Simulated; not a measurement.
This YMgGaC6N6 structure is the end of a relaxation. The cell was found from a structure generator's guess, not taken from experiment.

These are results of DFT PBE, scalar-relativistic, plane waves, PAW, not measurements. Cutoff 420 eV, Γ-centred mesh, Gaussian smearing, no spin polarisation.

```cif
data_structure
_symmetry_space_group_name_H-M 'P 1'
_symmetry_Int_Tables_number 1
_cell_length_a 8.0937
_cell_length_b 8.0937
_cell_length_c 8.0937
_cell_angle_alpha 60.000
_cell_angle_beta 60.000
_cell_angle_gamma 60.000
_cell_volume 374.91
loop_
_atom_site_label
_atom_site_type_symbol
_atom_site_fract_x
_atom_site_fract_y
_atom_site_fract_z
_atom_site_occupancy
Y1 Y 0.00000 0.00000 0.00000 1
Mg1 Mg 0.75000 0.75000 0.75000 1
Ga1 Ga 0.50000 0.50000 0.50000 1
C1 C 0.77990 0.22010 0.22010 1
C2 C 0.77990 0.77990 0.22010 1
C3 C 0.22010 0.77990 0.22010 1
C4 C 0.22010 0.77990 0.77990 1
C5 C 0.22010 0.22010 0.77990 1
C6 C 0.77990 0.22010 0.77990 1
N1 N 0.67804 0.32196 0.32196 1
N2 N 0.67804 0.67804 0.32196 1
N3 N 0.32196 0.67804 0.32196 1
N4 N 0.32196 0.67804 0.67804 1
N5 N 0.32196 0.32196 0.67804 1
N6 N 0.67804 0.32196 0.67804 1
```

The zero of energy is the elements' standard structures at the same level (N₂ as a molecule); no fitted shifts are applied.

Problem. What space group does it have?

Solution. F-43m (No. 216). Conventional cell: a = 11.446 Å. Y is surrounded by 6 C at 2.52 Å; Mg has 12 C at 4.06 Å and 12 N at 4.13 Å (long against covalent radii, as for large ions); around Ga lie 6 N at 2.04 Å; C has 1 N at 1.17 Å, 1 Y at 2.52 Å, 1 Ga at 3.20 Å, 4 C at 3.56 Å, 4 N at 3.80 Å and 2 Mg at 4.06 Å; N has 1 C at 1.17 Å, 1 Ga at 2.04 Å, 4 N at 2.88 Å, 1 Y at 3.69 Å, 4 C at 3.80 Å, 1 N at 4.08 Å and 2 Mg at 4.13 Å.

Problem. How far does it lie from the elements in energy?

Solution. +0.251 eV/atom. It can't be a ground state, since the elements alone are lower.

Problem. Is it a metal?

Solution. No, the gap on the 4×4×4 mesh is 0.76 eV.

Problem. From what recipe could a structure generator have reached it?

Solution. One such recipe: cyanide-bridged rock-salt net of two metals, 1 guest cations a cell (F-43m, No. 216). Other recipes can lead to the same cell.

The last run used a 4×4×4 mesh for its 15-atom cell and Gaussian smearing of 0.02 eV. Kohn–Sham gaps at this level usually fall short of measured ones. The reference form of C is held partly by dispersion forces, which this level lacks. Symmetry constrained the relaxation, so the result can be a saddle point.

Wall-clock times with 15 atoms in the input, where recorded: PBE single point, 13 s; PBE cell relaxation (2 runs), 77 to 97 s each. They ran on one thread of Intel Xeon Platinum 8375C (Ice Lake). Launch command: `dft run input.yaml --threads 1 --pin off --max-ram 2560MiB --backend cpu --events-out ev --progress --plain --runs-dir out`. Each time covers all that its run computed. The hosts were shared, and the program was a development build.
